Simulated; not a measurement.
**Gd2TeO2: Te vacancy**

Level of theory: PBEsol+U (Gd 6 eV), collinear spin, scalar-relativistic; plane waves to 420 eV (PAW set soft_2), k-mesh 2×2×2 shifted by half a step.

The relaxed host crystal (Kohn–Sham gap 1.05 eV):

```
CELL_PARAMETERS angstrom
-1.96690 1.96690 6.24180
1.96690 -1.96690 6.24180
1.96690 1.96690 -6.24180
ATOMIC_POSITIONS crystal
Gd 0.33972 0.33972 0.00000
Gd 0.66028 0.66028 0.00000
O 0.75000 0.25000 0.50000
O 0.25000 0.75000 0.50000
Te 0.00000 0.00000 0.00000
```

Supercell of 20 atoms, rows of the matrix [[0,0,1],[-2,0,-2],[0,-2,-2]] times the cell vectors; Te vacancy at (0.000, 0.000, 0.000) in fractions of the cell above. Atoms are relaxed at the host's cell. The cell loses 1 of its 4 Te, so this is a heavily defective crystal.

Nearest atoms to the empty Te site: in the perfect crystal Gd 3.43 Å, Gd 3.43 Å, Gd 3.43 Å, Gd 3.43 Å, Gd 3.43 Å, Gd 3.43 Å, Gd 3.43 Å, Gd 3.43 Å; relaxed Gd 3.42 Å, Gd 3.42 Å, Gd 3.45 Å, Gd 3.45 Å, Gd 3.45 Å, Gd 3.45 Å, Gd 3.46 Å, Gd 3.46 Å.

```tsv
charge	moment of the cell (μB)	gap of the cell on the mesh (eV)	carriers
0	56.00	0.31	in a band of the host or near its edge
```

On this mesh the host's own supercell has a gap of 1.98 eV.

At charge 0 a carrier lies in a band of the host or at its edge (levels aligned by the semicore states), so it isn't shown to be bound to the defect (semilocal functionals spread carriers too far and can miss a bound one), and no level is taken from that state. At charge 0 the unpaired electrons sit on atoms with moments (μB): 8 Gd of 6.84.

No formation energy is given, since the neutral cell holds a carrier in a band.

Caveats: open f or d shells may hold a state above the lowest; semilocal functionals make gaps too small, which shifts levels too; small supercell, so energies and levels can be off by tenths of an eV; the atoms kept the symmetry of the start, so a distorted state could lie lower.

Timing: 5 of the runs behind this (inputs of 5 to 20 atoms) took 12 to 43 s of wall time each (median 28 s), on 8 threads of Arm Neoverse V1. Among them: PBEsol+U single point (20 atoms), 12 s; PBEsol+U relaxation (19 atoms), 28 s; PBEsol+U cell relaxation (2 runs, 5 atoms), 32 to 43 s each. Launch command: `dft run input.yaml --threads 8 --pin off --max-ram 14336MiB --backend cpu --events-out ev --progress --plain --runs-dir out`. Each time covers all that its run computed. The machines were shared, so the times are rough. The program was a development build.
